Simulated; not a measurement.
Computed with DFT PBE, scalar-relativistic, plane waves, PAW. Settings: cutoff 420 eV, Γ-centred meshes spaced at most about 0.3 Å⁻¹, and about 0.25 Å⁻¹ or finer for metals (2π included), Gaussian smearing. Spin is collinear in cells that carry moments; the others ran without spin or lost their moments.

All energies are static (0 K, no zero-point motion).

Problem. Order these relaxed structures of Yb3LuTi by energy, lowest first, with the energy over the lowest of them.
A.
(no moments)
```
CELL_PARAMETERS angstrom
5.38044 0.00000 0.00000
0.00000 5.38044 0.00000
0.00000 0.00000 5.38044
ATOMIC_POSITIONS crystal
Yb 0.50000 0.50000 0.00000
Yb 0.00000 0.50000 0.50000
Yb 0.50000 0.00000 0.50000
Lu 0.00000 0.00000 0.00000
Ti 0.50000 0.50000 0.50000
```

B.
(parallel moments up to 2.0 μB, with smaller opposite ones on Lu and Yb)
```
CELL_PARAMETERS angstrom
5.63549 0.00000 0.00000
0.00000 5.63549 0.00000
0.00000 0.00000 5.63549
ATOMIC_POSITIONS crystal
Yb 0.50000 0.50000 0.00000
Yb 0.00000 0.50000 0.50000
Yb 0.50000 0.00000 0.50000
Lu 0.50000 0.50000 0.50000
Ti 0.00000 0.00000 0.00000
```

C.
(no moments)
```
CELL_PARAMETERS angstrom
5.29082 0.00000 0.00000
0.00000 5.29082 0.00000
0.00000 0.00000 5.47357
ATOMIC_POSITIONS crystal
Yb 0.00000 0.50000 0.71794
Yb 0.00000 0.00000 0.29581
Yb 0.50000 0.00000 0.71794
Lu 0.50000 0.50000 0.17309
Ti 0.00000 0.00000 0.83150
```

Solution. C (0 meV/atom), A (24 meV/atom), B (670 meV/atom). Forms: C P4mm; A antiperovskite type, Pm-3m; B antiperovskite type, Pm-3m. Counting all near atoms (those within 1.25 times the shortest distance at each site; a plus sign parts nearer from farther groups; a slash parts the counts of unlike sites): C has Yb 1+1/2, Lu 16, Ti 6; A has Yb 2, Lu 12+8, Ti 6; B has Yb 2, Lu 6, Ti 12+8. All come from invented guesses. Even the lowest of the cells shown lies +0.56 eV/atom against the elements.

For metals, differences of a few meV/atom aren't resolved. The 4f shell of Yb is treated without a Hubbard U. The magnetic state reached may not be the lowest. Cells relaxed within their symmetry can be saddle points. Some candidate types were left out of the draw beforehand, so a known form may be missing.
